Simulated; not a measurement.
Cu Kα1 powder pattern (kinematic, no thermal factors).
```csv
2θ (°),relative intensity
23.18,1
35.08,27
36.47,73
41.96,100
59.91,32
61.76,29
71.35,11
73.06,20
73.90,10
74.14,5
77.48,14
```

The pattern is computed from a structure relaxed with DFT PBE, scalar-relativistic, plane waves, PAW. No spin polarisation. Its elements are Ge, N, Zn.

Problem. Give the structure.

Solution. Zn2GeN3.
Space group P-3m1 (No. 164). a = 3.002 Å, b = 3.002 Å, c = 7.668 Å, α = 90.00°, β = 90.00°, γ = 120.00°
```tsv
atom	site	symmetry	x	y	z
Zn	2d	3m.	0.3333	0.6667	0.8402
Ge	1b	-3m.	0.0000	0.0000	0.5000
N	2d	3m.	0.3333	0.6667	0.3565
N	1a	-3m.	0.0000	0.0000	0.0000
```

A pattern alone doesn't exclude other cells with like lines; this is the one computed.

Another cell of Zn2GeN3 relaxed alike, in Amm2, lies 152 meV/atom lower, so this cell isn't the stable form at this level.

The structure comes from a generated guess; another structure or a mixture of phases may lie lower.

Wall times with 6 atoms in the input, where recorded: PBE single point, 58 s; PBE cell relaxation (2 runs), 37 to 84 s each. They ran on one thread of Intel Xeon 6975P-C (Granite Rapids). This isn't a like-for-like benchmark. The hosts were shared with other jobs. The program was a development build.
